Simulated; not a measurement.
Method: DFT PBE, scalar-relativistic, plane waves, PAW. Settings: cutoff 420 eV, Γ-centred meshes spaced at most about 0.3 Å⁻¹ (2π included), Gaussian smearing. No spin polarisation.

All energies are static (0 K, no zero-point motion).

Compare these two cells of Li3SeF, each relaxed at this level.

1.

```yaml
crystal:
  lattice:
    - [4.53692, 0.00000, 0.00000]
    - [0.00000, 4.53692, 0.00000]
    - [0.00000, 0.00000, 4.89971]
  atoms:
    - { symbol: Li, position: [0.00000, 0.50000, 0.63986] }
    - { symbol: Li, position: [0.00000, 0.00000, 0.01002] }
    - { symbol: Li, position: [0.50000, 0.00000, 0.63986] }
    - { symbol: Se, position: [0.00000, 0.00000, 0.49358] }
    - { symbol: F, position: [0.50000, 0.50000, 0.77837] }
```

2.

```yaml
crystal:
  lattice:
    - [3.99627, 0.00000, 0.00000]
    - [0.00000, 3.99627, 0.00000]
    - [0.00000, 0.00000, 3.99627]
  atoms:
    - { symbol: Li, position: [0.50000, 0.00000, 0.50000] }
    - { symbol: Li, position: [0.50000, 0.50000, 0.00000] }
    - { symbol: Li, position: [0.00000, 0.50000, 0.50000] }
    - { symbol: Se, position: [0.00000, 0.00000, 0.00000] }
    - { symbol: F, position: [0.50000, 0.50000, 0.50000] }
```

Question: Which is lower in energy, and by how much?

Answer: Cell 2 is lower, by 0.35 eV/atom. Cell 1 has space group P4mm (No. 99), 20.2 Å³/atom and a gap of 3.31 eV on its mesh; cell 2 has the antiperovskite type, space group Pm-3m (No. 221), 12.8 Å³/atom and a gap of 3.74 eV. Counting F or Se atoms around Li (for each partner element, those within 1.25 times its shortest distance or 1.15 times the sum of covalent radii, where it is the nearest in units of that sum or under 1.3; a plus sign parts groups by distance over the sum of covalent radii; a slash parts the counts of unlike sites), cell 1 has Li 2/2+2 and cell 2 has Li 6. The denser one is the lower, and pressure would at first widen the difference. In cell 1, around Li on a site of symmetry 2mm lie 2 F at 2.37 Å, 2 Se at 2.38 Å and 2 Li at 2.90 Å; Se is surrounded by 5 Li at 2.37–2.38 Å and 1 Li at 2.53 Å; around F lie 4 Li at 2.37 Å; 1 more site not described. In cell 2, Li has 2 F at 2.00 Å, 4 Se at 2.83 Å and 8 Li at 2.83 Å; around Se lie 12 Li at 2.83 Å; around F lie 6 Li at 2.00 Å. Both come from invented guesses. Shaken at random and relaxed again, cell 2 came back. Checks on cell 2: no imaginary mode on a 2×2×2 q mesh.

Kohn–Sham gaps at this level usually fall short of measured ones. Cells without such a test can be saddle points.
